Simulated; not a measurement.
## GaP (zincblende): gap against strain (epitaxial in the plane normal to [111])

GaP in the zincblende structure, relaxed with r2SCAN, then strained (epitaxial in the plane normal to [111]; changes of length per length, axes as in the cell below) with the atoms relaxed again within the symmetry that is left. It is cubic, F-43m (No. 216); a = 5.451 Å in the conventional setting, 20.24 Å³ an atom. Ga is surrounded by 4 P at 2.36 Å; P is surrounded by 4 Ga at 2.36 Å. The values are computed, spin-unpolarised, and not measurements.

```
CELL_PARAMETERS angstrom
0.00000 2.72540 2.72540
2.72540 0.00000 2.72540
2.72540 2.72540 0.00000
ATOMIC_POSITIONS crystal
Ga 0.00000 0.00000 0.00000
P 0.25000 0.25000 0.25000
```

Gaps are the least over each mesh (PBE 8×8×8, r2SCAN 8×8×8, HSE06 6×6×6 when unstrained) and the special points, which keep their unstrained names; stress is the change from the unstrained cell, compression positive.

```tsv
strain (%)	free normal strain (%)	gap, PBE (eV)	gap, r2SCAN (eV)	gap, HSE06 (eV)	edges, HSE06	in-plane stress, r2SCAN (GPa)	energy rise, r2SCAN (meV/atom)
-4.0	+1.83	1.079	1.314	1.727	Γ → X	+9.61	45.9
-3.24	+1.47	1.213	1.453	1.863	Γ → X	+7.57	29.7
-3.0	+1.35	1.256	1.497	1.906	Γ → X	+6.96	25.4
-1.0	+0.45	1.515	1.764	2.180	Γ → Γ–X (0.86)	+2.14	2.7
0.0	0.00	1.592	1.844	2.260	Γ → Γ–X (0.85)	0.00	0.0
+1.0	-0.41	1.425	1.777	2.233	Γ → X	-2.01	2.5
+2.0	-0.82	1.196	1.531	1.995	Γ → L	-3.83	9.9
+3.0	-1.18	0.988	1.306	1.767	Γ → L	-5.54	21.9
+4.0	-1.53	0.807	1.109	1.566	Γ → L	-7.08	38.1
```

Q: Estimate the row for a strain of -2.0 %.

A:
```tsv
strain (%)	free normal strain (%)	gap, PBE (eV)	gap, r2SCAN (eV)	gap, HSE06 (eV)	edges, HSE06	in-plane stress, r2SCAN (GPa)	energy rise, r2SCAN (meV/atom)
-2.0	+0.90	1.403	1.649	2.060	Γ → X	+4.45	11.1
```

With HSE06 the edges change from Γ → X (indirect) to Γ → L (indirect) between +1.0 and +2.0 %.

Where an edge lies off the special points, it is a point of the mesh or the k point where a search put PBE's edge or least direct gap, reused for the other functionals, whose own edges may lie a little apart.

The meshes of the hybrids are coarse, so their gaps aren't converged to the digits shown.

Wall time of the runs with 2 atoms in the input: PBE single point (10 runs), 1.1 to 2.7 s each on 2 to 4 threads; r2SCAN single point (10 runs), 2.3 to 5.1 s each on 2 to 4 threads; HSE06 single point (10 runs), 23 to 61 s each on 2 to 4 threads, plus one NVIDIA H100 GPU for 8 of the runs. They ran on 2 to 4 threads of various AMD EPYC, Arm Neoverse and Intel Xeon processors, plus one NVIDIA H100 GPU for 8 of the runs. Launch command of the longest: `dft run input.yaml --threads 4 --pin off --max-ram 3686MiB --backend cpu --events-out ev --progress --plain --runs-dir out`. The times give a sense of scale, and aren't a controlled comparison. The hosts were shared, and the program was a development build.
